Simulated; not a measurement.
Theory: DFT PBE, scalar-relativistic, plane waves, PAW. All cells share a 420 eV cutoff and Γ-centred k meshes spaced at most about 0.3 Å⁻¹ (about 0.25 or finer for metals, 2π included). No spin polarisation.

Temperature and zero-point effects are left out.

Compare these two cells of La2ZrO4, each relaxed at this level.

A.

```yaml
crystal:
  lattice:
    - [2.79297, -6.60315, 0.00000]
    - [2.79297, 6.60315, 0.00000]
    - [0.00000, 0.00000, 5.94852]
  atoms:
    - { symbol: La, position: [0.65935, 0.34065, 0.00466] }
    - { symbol: La, position: [0.15935, 0.84065, 0.49534] }
    - { symbol: La, position: [0.84065, 0.15935, 0.50465] }
    - { symbol: La, position: [0.34065, 0.65935, 0.99535] }
    - { symbol: Zr, position: [0.50000, 0.50000, 0.50000] }
    - { symbol: Zr, position: [0.00000, 0.00000, 0.00000] }
    - { symbol: O, position: [0.28795, 0.21205, 0.75000] }
    - { symbol: O, position: [0.71205, 0.78795, 0.25000] }
    - { symbol: O, position: [0.21205, 0.28795, 0.25000] }
    - { symbol: O, position: [0.78795, 0.71205, 0.75000] }
    - { symbol: O, position: [0.65798, 0.34202, 0.41586] }
    - { symbol: O, position: [0.15798, 0.84202, 0.08414] }
    - { symbol: O, position: [0.84202, 0.15798, 0.91586] }
    - { symbol: O, position: [0.34202, 0.65798, 0.58414] }
```

B.

```yaml
crystal:
  lattice:
    - [-2.07940, 2.07940, 6.37997]
    - [2.07940, -2.07940, 6.37997]
    - [2.07940, 2.07940, -6.37997]
  atoms:
    - { symbol: La, position: [0.65221, 0.65221, 0.00000] }
    - { symbol: La, position: [0.34779, 0.34779, 0.00000] }
    - { symbol: Zr, position: [0.00000, 0.00000, 0.00000] }
    - { symbol: O, position: [0.83055, 0.83055, 0.00000] }
    - { symbol: O, position: [0.16945, 0.16945, 0.00000] }
    - { symbol: O, position: [0.50000, 0.00000, 0.50000] }
    - { symbol: O, position: [0.00000, 0.50000, 0.50000] }
```

Question: Which is lower in energy, and by how much?

Answer: A is lower, by 49 meV/atom. A has space group Cmce (No. 64), 15.7 Å³/atom and no gap on its mesh; B has space group I4/mmm (No. 139), 15.8 Å³/atom and no gap. Counting O atoms around La and Zr (those within 1.25 times the shortest such distance or 1.15 times the sum of covalent radii; a plus sign parts nearer from farther groups), A has La 6, Zr 6 and B has La 1+8, Zr 6. In A, La has 4 O at 2.45–2.61 Å, 2 O at 2.83 Å, 2 O at 3.30 Å, 4 Zr at 3.50–3.67 Å, 1 O at 3.50 Å and 4 La at 3.68–3.82 Å; Zr is surrounded by 6 O at 2.10–2.15 Å and 8 La at 3.50–3.67 Å; around O on a site of symmetry 2 lie 2 Zr at 2.10 Å and 2 La at 2.61 Å; 1 more site not described. In B, La is surrounded by 1 O at 2.28 Å, 8 O at 2.85–2.95 Å and 4 Zr at 3.52 Å; around Zr lie 6 O at 2.08–2.16 Å and 8 La at 3.52 Å; O on a site of symmetry 4mm is surrounded by 1 Zr at 2.16 Å, 1 La at 2.28 Å and 4 La at 2.95 Å; 1 more site not described. Both come from invented guesses. The lowest form computed isn't among them: it has space group Pbam (No. 55), 15.3 Å³/atom and lies 75 meV/atom below the best shown.

Cells relaxed within their symmetry can be saddle points. Some candidate types were left out of the draw beforehand, so a known form may be missing.
